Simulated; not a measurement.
# A Si vacancy next to H started in the widest void in α-quartz SiO2, 72 atoms, charge 0

All numbers come from an electronic-structure code (PAW, plane waves, no spin–orbit coupling) at the single k point (¼, ¼, ¼) without its symmetry partners. The atoms were relaxed with PBEsol in a fixed cell; other functionals are single points on those atoms unless said otherwise. The valence top and gap of the host come from its small cell on a dense mesh, with the band extrema sought between the mesh points, lined up by the mean potential, PBEsol gap 5.72 eV, HSE06 gap 7.67 eV.

Cell: a = 9.902 Å, b = 9.902 Å, c = 10.886 Å, α = 90.00°, β = 90.00°, γ = 120.00°.

Nearest atoms after relaxation, from the placed atom (for vacancies from the middle of the vacant sites): O at 1.08 Å, O at 1.49 Å, Si at 2.38 Å, Si at 2.43 Å, O at 2.58 Å, O at 2.63 Å, Si at 2.64 Å, Si at 2.65 Å.

Chemical potentials μ are those of reference phases of the elements at zero temperature by the same functional (the usual solids, diamond for C, grey Sn, and the molecules H2, N2, O2, F2, Cl2, Br2 and S8).

| functional | E(defect) − E(host) − Σ nμ + q·E_VBM (eV) | monopole (eV) | alignment (eV) | formation energy at E_F = VBM (eV) | moment (μB) | wall time, shared host |
| --- | --- | --- | --- | --- | --- | --- |
| PBEsol | 15.18 | 0.00 | 0.00 | 15.18 | 3.0 | 50 s on NVIDIA H100 (relaxation) |
| HSE06 | 16.64 | 0.00 | 0.00 | 16.64 | 3.0 | 72 s on NVIDIA H100 |

HSE06 one-electron levels near the gap (the ten most localised at most), from the host's valence top:

| level (eV) | spin | filling | atoms sharing it | element of the atom with most weight |
| --- | --- | --- | --- | --- |
| 0.71 | down | 1.00 | 2.9 | O |
| 0.72 | up | 1.00 | 2.5 | O |
| 1.08 | up | 1.00 | 1.9 | O |
| 1.20 | up | 1.00 | 2.5 | O |
| 1.22 | down | 1.00 | 4.0 | O |
| 1.51 | down | 1.00 | 3.2 | O |
| 1.80 | down | 1.00 | 3.0 | O |
| 3.26 | down | 0.00 | 1.9 | O |
| 4.22 | down | 0.00 | 1.9 | O |
| 4.88 | down | 0.00 | 2.8 | O |

PBEsol tends to spread a hole over several anions where a hybrid would trap it on one, and single points on PBEsol atoms lack that distortion.

All elements are taken at their own reference at once; growth conditions shift these energies, within the limits that competing phases set.

One k point and a cell of this size can leave errors of several tenths of an eV in such numbers.
